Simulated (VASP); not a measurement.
# BN (Qingsongite) under strain

Aim: follow the gap and pressure of BN (Qingsongite) through compression, expansion and shear. All runs use PBE. Left out of this account: 1 further run (self-consistent run: a reference on another mesh). The start is a cell from a database of measured crystal structures.

Method: PBE; plane waves and PAW (B, N), in VASP 6.6.1.

### Step 1. Set-up

It takes space group F-43m (No. 216, cubic). Conventional cell: a = 3.615 Å, b = 3.615 Å, c = 3.615 Å, α = 90.00°, β = 90.00°, γ = 90.00°. Nearest to B lie 4 N at 1.57 Å. Nearest to N lie 4 B at 1.57 Å. Farther neighbours and most contacts between anions are not listed.

Structure file:

```cif
data_structure
_symmetry_space_group_name_H-M 'F-43m'
_symmetry_Int_Tables_number 216
_cell_length_a 3.6150
_cell_length_b 3.6150
_cell_length_c 3.6150
_cell_angle_alpha 90.000
_cell_angle_beta 90.000
_cell_angle_gamma 90.000
_cell_volume 47.24
loop_
_atom_site_label
_atom_site_type_symbol
_atom_site_symmetry_multiplicity
_atom_site_Wyckoff_symbol
_atom_site_fract_x
_atom_site_fract_y
_atom_site_fract_z
_atom_site_occupancy
B1 B 4 a 0.00000 0.00000 0.00000 1
N1 N 4 d 0.25000 0.25000 0.75000 1
```

### Step 2. Bands, cell as listed

The mesh alone shows little of the dispersion and can miss band extrema, so KPOINTS_OPT adds a path through the symmetry points after the self-consistent cycle. PBE, the usual starting point, adds the gradient of the density.

Contents of INCAR:

```
SYSTEM = BN
PREC = Accurate
ENCUT = 520
EDIFF = 1E-06
NELM = 100
ISMEAR = -1
SIGMA = 0.05
LREAL = .FALSE.
ALGO = Normal
GGA = PE
NBANDS = 16
LORBIT = 11
LWAVE = .FALSE.
LCHARG = .FALSE.
KPAR = 2
```

Contents of POSCAR:

```
BN
1.0
    0.0000000000      1.8075000000      1.8075000000
    1.8075000000      0.0000000000      1.8075000000
    1.8075000000      1.8075000000      0.0000000000
B N
1 1
Direct
    0.0000000000      0.0000000000      0.0000000000
    0.2500000000      0.2500000000      0.2500000000
```

Contents of KPOINTS:

```
Automatic mesh
0
Gamma
11 11 11
0 0 0
```

Contents of KPOINTS_OPT:

```
Line mode
16
Line-mode
Reciprocal
  0.00000000   0.00000000   0.00000000 GAMMA
  0.50000000   0.00000000   0.50000000 X

  0.50000000   0.00000000   0.50000000 X
  0.50000000   0.25000000   0.75000000 W

  0.50000000   0.25000000   0.75000000 W
  0.37500000   0.37500000   0.75000000 K

  0.37500000   0.37500000   0.75000000 K
  0.00000000   0.00000000   0.00000000 GAMMA

  0.00000000   0.00000000   0.00000000 GAMMA
  0.50000000   0.50000000   0.50000000 L

  0.50000000   0.50000000   0.50000000 L
  0.62500000   0.25000000   0.62500000 U

  0.62500000   0.25000000   0.62500000 U
  0.50000000   0.25000000   0.75000000 W

  0.50000000   0.25000000   0.75000000 W
  0.50000000   0.50000000   0.50000000 L

  0.50000000   0.50000000   0.50000000 L
  0.37500000   0.37500000   0.75000000 K

  0.62500000   0.25000000   0.62500000 U
  0.50000000   0.00000000   0.50000000 X
```

The projector-augmented-wave data sets are B and N (PBE family, release 64).

Run with:

```bash
mpirun -np 2 vasp_std
```

Output:

```text
[banner, memory and clock lines left out]
running    2 mpi-ranks, on    1 nodes
 distrk:  each k-point on    1 cores,    2 groups
 distr:  one band on    1 cores,    1 groups

 POSCAR found type information on POSCAR B N
 POSCAR found :  2 types and       2 ions
 LDA part: xc-table for (Slater+PW92), standard interpolation
 POSCAR, INCAR and KPOINTS ok, starting setup
 FFT: planning ... GRIDC
 FFT: planning ... GRID_SOFT
 FFT: planning ... GRID
 WAVECAR not read
 entering main loop
       N       E                     dE             d eps       ncg     rms          rms(c)
DAV:   1     0.138529753468E+02    0.13853E+02   -0.48135E+03  1832   0.503E+02
DAV:   2    -0.179603724821E+02   -0.31813E+02   -0.30843E+02  2416   0.138E+02
DAV:   3    -0.184146303768E+02   -0.45426E+00   -0.45408E+00  1976   0.138E+01
DAV:   4    -0.184149086623E+02   -0.27829E-03   -0.27828E-03  2336   0.395E-01
DAV:   5    -0.184149088369E+02   -0.17456E-06   -0.17458E-06  2048   0.920E-03    0.670E+00
DAV:   6    -0.175351428283E+02    0.87977E+00   -0.25887E+00  2216   0.680E+00    0.326E+00
DAV:   7    -0.174636003119E+02    0.71543E-01   -0.10105E-01  2128   0.202E+00    0.193E+00
DAV:   8    -0.174495341567E+02    0.14066E-01   -0.28565E-02  2040   0.952E-01    0.194E-01
DAV:   9    -0.174497045397E+02   -0.17038E-03   -0.11536E-03  2104   0.201E-01    0.896E-02
DAV:  10    -0.174497950499E+02   -0.90510E-04   -0.13358E-04  2128   0.708E-02    0.152E-02
DAV:  11    -0.174497993895E+02   -0.43396E-05   -0.62273E-06  2376   0.156E-02    0.985E-03
DAV:  12    -0.174497995599E+02   -0.17042E-06   -0.85518E-07  1304   0.490E-03
   1 F= -.17449800E+02 E0= -.17449800E+02  d E =-.915621E-12
 Start KPOINTS_OPT (optional k-point list driver)
k-point batch [1-56\160]
       N       E                     dE             ncg
DAV:   1     0.142262693617E+04   -0.20083E+05     1808
DAV:   2    -0.280756397978E+03   -0.17034E+04     2424
DAV:   3    -0.305546739129E+03   -0.24790E+02     2080
DAV:   4    -0.305560950133E+03   -0.14211E-01     2336
DAV:   5    -0.305560957690E+03   -0.75568E-05     2104
DAV:   6    -0.305560957695E+03   -0.51537E-08     1880
[...]
k-point batch [113-160\160]
       N       E                     dE             ncg
DAV:   1     0.487724060812E+04   -0.20203E+05     1568
DAV:   2     0.338363173613E+04   -0.14936E+04     2040
DAV:   3     0.336279800577E+04   -0.20834E+02     1872
DAV:   4     0.336278613344E+04   -0.11872E-01     2048
DAV:   5     0.336278612694E+04   -0.64916E-05     1920
DAV:   6     0.336278612694E+04   -0.32201E-08     1576
```

Run time: 15 s. Hardware: 2 MPI ranks of AMD EPYC 7R43, shared host; peak memory 0.21 GiB.

The logs omit lines about the potential files and the build; timing stands in the text.

Parts of OUTCAR (step 2):

```text
ion  position               nearest neighbor table
   1  0.000  0.000  0.000-   2 1.57   2 1.57   2 1.57   2 1.57
   2  0.250  0.250  0.250-   1 1.57   1 1.57   1 1.57   1 1.57

  LATTYP: Found a face centered cubic cell.
 ALAT       =     3.6150000000

 Subroutine GETGRP returns: Found 24 space group operations
 (whereof 24 operations were pure point group operations)

The static configuration has the point symmetry T_d .

 Found     56 irreducible k-points:

   k-points           NKPTS =     56   k-points in BZ     NKDIM =     56   number of bands    NBANDS=     16

   dimension x,y,z NGX =    20 NGY =   20 NGZ =   20
   dimension x,y,z NGXF=    40 NGYF=   40 NGZF=   40

   ENCUT  =  520.0 eV  38.22 Ry    6.18 a.u.   4.75  4.75  4.75*2*pi/ulx,y,z

   NELECT =       8.0000    total number of electrons

 k-points in reciprocal lattice and weights: Automatic mesh
   0.00000000  0.00000000  0.00000000       0.001
   0.09090909  0.00000000  0.00000000       0.006
   0.18181818  0.00000000  0.00000000       0.006
   0.27272727  0.00000000  0.00000000       0.006
   0.36363636  0.00000000  0.00000000       0.006
   0.45454545  0.00000000  0.00000000       0.006
   0.09090909  0.09090909  0.00000000       0.005
   0.18181818  0.09090909  0.00000000       0.018
   0.27272727  0.09090909  0.00000000       0.018
[...]
-0.36363636  0.45454545  0.18181818       0.018
  -0.27272727  0.45454545  0.18181818       0.018

 average (electrostatic) potential at core
       1 -24.4738       2 -60.3943

 E-fermi :   8.5342

 k-point     1 :       0.0000    0.0000    0.0000
  band No.  band energies     occupation
      1     -12.8278      2.00000
      2       7.4029      2.00000
      3       7.4029      2.00000
      4       7.4029      2.00000
      5      16.2228      0.00000
      6      16.2228      0.00000
      7      16.2228      0.00000
      8      17.7523      0.00000
      9      32.1552      0.00000
    ...

 k-point     2 :       0.0909    0.0000    0.0000
  band No.  band energies     occupation
      1     -12.6267      2.00000
      2       6.3333      2.00000
      3       7.1901      2.00000
      4       7.1901      2.00000
      5      16.4618      0.00000
      6      16.5452      0.00000
      7      16.5452      0.00000
      8      18.4156      0.00000
      9      31.9128      0.00000
    ...

 k-point     3 :       0.1818    0.0000    0.0000
  band No.  band energies     occupation
      1     -12.0326      2.00000
      2       3.9532      2.00000
      3       6.6901      2.00000
      4       6.6901      2.00000
      5      16.8038      0.00000
      6      17.2581      0.00000
      7      17.2581      0.00000
      8      19.9008      0.00000
      9      31.2414      0.00000
    ...

  Total        0.2429517      0.2429517      0.2429517     -0.0000000      0.0000000     -0.0000000
  in kB       32.9583677     32.9583677     32.9583677     -0.0000000      0.0000000     -0.0000000
  external PRESSURE =      32.9583677 kB  Pullay stress =       0.0000000 kB

  energy-cutoff  :      520.00
  volume of cell :       11.81
      direct lattice vectors                 reciprocal lattice vectors
     0.000000000  1.807500000  1.807500000    -0.276625173  0.276625173  0.276625173
     1.807500000  0.000000000  1.807500000     0.276625173 -0.276625173  0.276625173
     1.807500000  1.807500000  0.000000000     0.276625173  0.276625173 -0.276625173

 POSITION                                       TOTAL-FORCE (eV/Angst)
 -----------------------------------------------------------------------------------
      0.00000      0.00000      0.00000         0.000000      0.000000      0.000000
      0.90375      0.90375      0.90375        -0.000000     -0.000000     -0.000000
 -----------------------------------------------------------------------------------
    total drift:                                0.000000      0.000000      0.000000

  FREE ENERGIE OF THE ION-ELECTRON SYSTEM (eV)
  ---------------------------------------------------
  free  energy   TOTEN  =       -17.4497995599 eV

  energy  without entropy=      -17.4497995599  energy(sigma->0) =      -17.44979956

 total charge
# of ion       s       p       d       tot
------------------------------------------
    1        0.678   1.360   0.000   2.038
    2        1.213   2.763   0.000   3.977
--------------------------------------------------
tot          1.891   4.123   0.000   6.014

[... 3 further parts left out ...]
```

At this level the cell is under a pressure of 3.3 GPa, so at these settings it is away from equilibrium.

This step gave:

```yaml
scf_cycles: 12
electrons: 8
bands: 16
irreducible_k_points: 56
symmetry_operations: 24
free_energy_toten: -17.45 eV
fermi_energy: 8.534 eV
pressure: 3.296 GPa
metallic: no
least_gap_on_mesh_and_path: 4.459 eV
least_direct_gap_on_mesh_and_path: 8.820 eV
valence_top_at_k: 0, 0, 0
conduction_bottom_at_k: 0.5, 0, 0.5
least_direct_gap_at_k: 0, 0, 0
```

The electronic bands at the labelled points (eV, zero at the valence-band top; v1 is the highest filled band, c1 the lowest empty one):

| point | v3 | v2 | v1 | c1 | c2 | c3 | c4 |
| --- | --- | --- | --- | --- | --- | --- | --- |
| Γ | 0.00 | 0.00 | 0.00 | 8.82 | 8.82 | 8.82 | 10.35 |
| 0.53 of the way | -4.39 | -3.24 | -3.24 | 6.58 | 11.31 | 13.87 | 13.87 |
| X | -8.92 | -4.90 | -4.90 | 4.46 | 9.23 | 17.92 | 17.92 |
| 0.53 of the way | -8.44 | -5.85 | -5.80 | 6.76 | 11.11 | 16.02 | 17.33 |
| W | -7.59 | -6.96 | -6.51 | 9.60 | 13.31 | 14.51 | 14.66 |
| 0.53 of the way | -7.97 | -7.46 | -4.98 | 8.04 | 13.06 | 14.69 | 16.49 |
| K | -8.13 | -7.66 | -4.08 | 6.91 | 12.87 | 15.82 | 16.68 |
| 0.47 of the way | -6.16 | -4.27 | -1.30 | 10.56 | 10.97 | 11.49 | 13.72 |
| Γ | 0.00 | 0.00 | 0.00 | 8.82 | 8.82 | 8.82 | 10.35 |
| 0.47 of the way | -4.98 | -1.03 | -1.03 | 9.59 | 10.24 | 10.24 | 13.33 |
| L | -10.69 | -1.94 | -1.94 | 10.15 | 10.71 | 10.71 | 15.26 |
| 0.53 of the way | -9.84 | -4.72 | -2.95 | 8.72 | 12.95 | 13.00 | 15.57 |
| U | -8.13 | -7.66 | -4.08 | 6.91 | 12.87 | 15.82 | 16.68 |
| 0.53 of the way | -7.93 | -7.40 | -5.21 | 8.32 | 13.12 | 14.50 | 16.31 |
| W | -7.59 | -6.96 | -6.51 | 9.60 | 13.31 | 14.51 | 14.66 |
| 0.53 of the way | -9.82 | -4.56 | -3.26 | 9.64 | 11.07 | 14.05 | 15.73 |
| L | -10.69 | -1.94 | -1.94 | 10.15 | 10.71 | 10.71 | 15.26 |
| 0.47 of the way | -10.04 | -4.19 | -2.76 | 9.04 | 12.43 | 12.53 | 15.62 |
| K | -8.13 | -7.66 | -4.08 | 6.91 | 12.87 | 15.82 | 16.68 |
| jump to U | -8.13 | -7.66 | -4.08 | 6.91 | 12.87 | 15.82 | 16.68 |
| 0.47 of the way | -8.67 | -6.09 | -4.66 | 5.51 | 10.31 | 17.25 | 17.50 |
| X | -8.92 | -4.90 | -4.90 | 4.46 | 9.23 | 17.92 | 17.92 |

Of the projections kept (B, N), the largest for each band there; the rest of the weight can lie on other orbitals:

```
point      v3      v2      v1      c1      c2      c3      c4
    Γ  N 0.86  N 0.86  N 0.86  B 0.92  B 0.92  B 0.92  N 0.74
    X  N 0.54  N 0.62  N 0.62  B 0.57  B 0.90  B 0.55  B 0.55
    W  B 0.51  N 0.65  N 0.53  N 0.87  B 0.74  B 1.00  B 0.50
    K  N 0.51  N 0.57  N 0.64  B 0.56  B 0.57  B 0.60  B 0.62
    Γ  N 0.86  N 0.86  N 0.86  B 0.92  B 0.92  B 0.92  N 0.74
    L  B 0.50  N 0.71  N 0.71  B 0.60  B 0.78  B 0.78  N 0.80
```

The electronic bands as a text plot (rows in eV, shown from -8.0 to 10.3 only):

```
   10.0 | +    +   +        + +++ +  +++++++      +  ++++++    +
    9.2 |+      +++  ++    +    ++ +++      +    + ++           +
    8.4 |+++           +          +          +             +
    7.7 |   +       +    ++                   + +           +
    6.9 |    +          +                      +             +
    6.1 |     +    +                                          +
    5.4 |      +                                               +
    4.6 |       +++                                             +
    3.9 |
    3.1 |
    2.3 |
    1.6 |
    0.8 |
    0.0 |*                      ****
   -0.7 | *                   ***  ***
   -1.5 |  *                 *  *     ***
   -2.3 |   *              **  *    *    ***          *****
   -3.0 |   **            *   *            ***       *    **
   -3.8 |     *          *     *     *        **      *     **
   -4.6 |    * ***      *    **             *   *   **     *  ***
   -5.3 |     *   **   *    *                      *            *
   -6.1 |           ***    * *        *      *   *  *       *  *
   -6.9 |      *     **   *                   *  ***          *
   -7.6 |            *****  *          *       ****          *
         Γ       X    W  K        Γ      L     U  W     L   K|U X
```

The gap is 4.46 eV, indirect, from Γ to X.

[end of part 1 of 4]

[Lines on the potential files, build, host, timing and source positions are cut from VASP's logs without a mark.]

[Logs are printed without paths, hosts, clocks, repeated set-up lines and the standing remarks that a program may print on its own settings, such as how far it seeks lower states.]

[Hosts, paths, dates, database ids (printed as entryN), source tags and the programs' standing remarks are cut or masked in the printed files.]

[A measured line is paired with the nearest computed mode of its activity, which favours agreement.]

[In band tables of VASP the shares of atoms and orbitals are scaled to a sum of 1 inside the atoms' spheres.]
